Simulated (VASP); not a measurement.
# SiC: transport in the constant relaxation-time approximation

SiC, F-43m (no. 216), 2 atoms in the cell. PBE, Boltzmann transport, constant relaxation time; PAW potentials Si, C (PBE set).

Dense mesh (KPOINTS_ELPH): 46 × 46 × 46.

## Input

INCAR:
```
SYSTEM = SiC
PREC = Accurate
ENCUT = 640
EDIFF = 1E-8
LREAL = .False.
LASPH = .True.
LWAVE = .False.
LCHARG = .False.
ALGO = Normal
NELM = 100
ISMEAR = 0
SIGMA = 0.01
EFERMI = MIDGAP
GGA = PE
ELPH_MODE = TRANSPORT
ELPH_SCATTERING_APPROX = CRTA
TRANSPORT_RELAXATION_TIME = 1E-14
ELPH_ISMEAR = -24
ELPH_SELFEN_TEMPS = 300 500 700 900
ELPH_SELFEN_CARRIER_DEN = -1e20 -1e19 -1e18 -1e17 1e17 1e18 1e19 1e20
TRANSPORT_NEDOS = 5001
ELPH_FERMI_NEDOS = 5001
KPAR = 4
ELPH_NBANDS = 20
```

KPOINTS:
```
Automatic mesh
0
Gamma
  14 14 14
  0 0 0
```

KPOINTS_ELPH:
```
Automatic mesh
0
Gamma
  46 46 46
  0 0 0
```

POSCAR:
```
SiC
1.0
    0.0000000000      2.1790000000      2.1790000000
    2.1790000000      0.0000000000      2.1790000000
    2.1790000000      2.1790000000      0.0000000000
Si C
1 1
Direct
    0.0000000000      0.0000000000      0.0000000000
    0.7500000000      0.7500000000      0.7500000000
```

Commands:
```
cat potpaw_PBE.64/Si/POTCAR potpaw_PBE.64/C/POTCAR > POTCAR
mpirun -np 4 vasp_std > vasp.out
```

## Result

- Electron mobility at 300 K (cm^2/(V s)): 79
- Hole mobility at 300 K (cm^2/(V s)): 30
- Electrons less holes for that mobility (10^18 cm^-3): 0.10
- Holes less electrons for that mobility (10^18 cm^-3): 0.10
- Seebeck coefficient under electron doping at 300 K (uV/K): -621
- Seebeck coefficient under hole doping at 300 K (uV/K): 826

Transport by carrier density, chemical potential or approximation:

| approximation | T (K) | electrons less holes (cm^-3) | conductivity (S/m) | mobility (cm^2/(V s)) | Seebeck (uV/K) |
|---|---|---|---|---|---|
| CRTA | 300 | -1.00e+20 | 4.64e+04 | 28.9 | 236.6 |
| CRTA | 300 | -1.00e+19 | 4.79e+03 | 29.9 | 429.6 |
| CRTA | 300 | -1.00e+18 | 481 | 30 | 627.4 |
| CRTA | 300 | -1.00e+17 | 48.1 | 30 | 825.7 |
| CRTA | 300 | 1.00e+17 | 126 | 78.5 | -620.6 |
| CRTA | 300 | 1.00e+18 | 1.25e+03 | 78.1 | -423.1 |
| CRTA | 300 | 1.00e+19 | 1.2e+04 | 74.6 | -232.6 |
| CRTA | 300 | 1.00e+20 | 1e+05 | 62.6 | -85.4 |

Limits: Conductivity, mobility and heat conductivity scale with the typed relaxation time, here the same at all temperatures, so the change of scattering with temperature is missing; mobilities and Seebeck coefficients hold at a net 1e+17 electrons or 1e+17 holes per cm3, the lowest densities typed.

VASP 6.6.1 took 124 s on 4 cores (Intel Xeon 6975P-C (Granite Rapids)), a shared host.
